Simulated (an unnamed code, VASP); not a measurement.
# Two plane-wave programs on SnS

File INCAR:

```
SYSTEM = SnS
  ALGO = Normal
  EDIFF = 1E-7
  ENCUT = 520
  GGA = PE
  ISIF = 2
  ISMEAR = -1
  LASPH = .True.
  LCHARG = .True.
  LELF = .True.
  LREAL = .False.
  LVHAR = .True.
  LWAVE = .False.
  NBANDS = 17
  NELM = 80
  PREC = Accurate
  SIGMA = 0.05
```

Contents of KPOINTS:

```
k-points
0
Gamma
  9 9 5
  0 0 0
```

File POSCAR:

```
SnS
1.0
    1.8543095800     -2.6503085100      0.0000000000
    1.8543095800      2.6503085100      0.0000000000
    0.0000000000      0.0000000000      5.1941781200
Sn S
1 1
Direct
    0.0000000000      0.0000000000      0.0000000000
    0.5000000000      0.5000000000      0.5000000000
```

Contents of input.yaml:

```yaml
crystal:
  lattice:
    - [1.85430958, -2.65030851, 0.0]
    - [1.85430958, 2.65030851, 0.0]
    - [0.0, 0.0, 5.19417812]
  atoms:
    - { symbol: Sn, position: [0.0, 0.0, 0.0] }
    - { symbol: S, position: [0.5, 0.5, 0.5] }
hamiltonian:
  xc: pbe
  pseudopotentials: { kind: paw }
kpoints:
  mp_grid: { grid: [9, 9, 5] }
scf:
  occupations: { method: fermi_dirac, width: 0.05 }
output:
  forces: true
  stress: true
  eigenvalues: true
```

The cell was built by a generator and needn't be a form met in nature.

Alike in both runs: task single point; functional PBE; k mesh 9 × 9 × 5; occupations fermi-dirac, width 0.05 eV; no spin polarisation.

```csv
,VASP,unnamed code
version,VASP 6.6.1,unnamed code
potentials or method,"VASP PAW PBE potentials, release 64 (Sn_d, S)",unnamed-code PAW
plane-wave cutoff (eV),520,420
valence electrons in the cell,20,20
```

The unnamed code gave:

* gap on the k mesh at the Fermi level (eV): none
* pressure (GPa): -5.7
* largest component of the traceless stress (GPa): 5.58

Question: Estimate VASP's values.

Answer: gap on the k mesh at the Fermi level (eV): none; pressure (GPa): -5.8; largest component of the traceless stress (GPa): 5.59.

A gap of «none» marks a metal or a gap that the smearing closes.

Cost of the runs:

- unnamed code: 2.3 s of wall time on 1 thread of an Intel Xeon at 2.3 GHz, started by `dft run input.yaml --threads 1 --pin off --max-ram 3584MiB --backend cpu --events-out ev --progress --plain --runs-dir out`.

Each run was timed once on a host shared with other jobs, which can slow it. A run may also have computed things that aren't shown. The unnamed code was a development build.
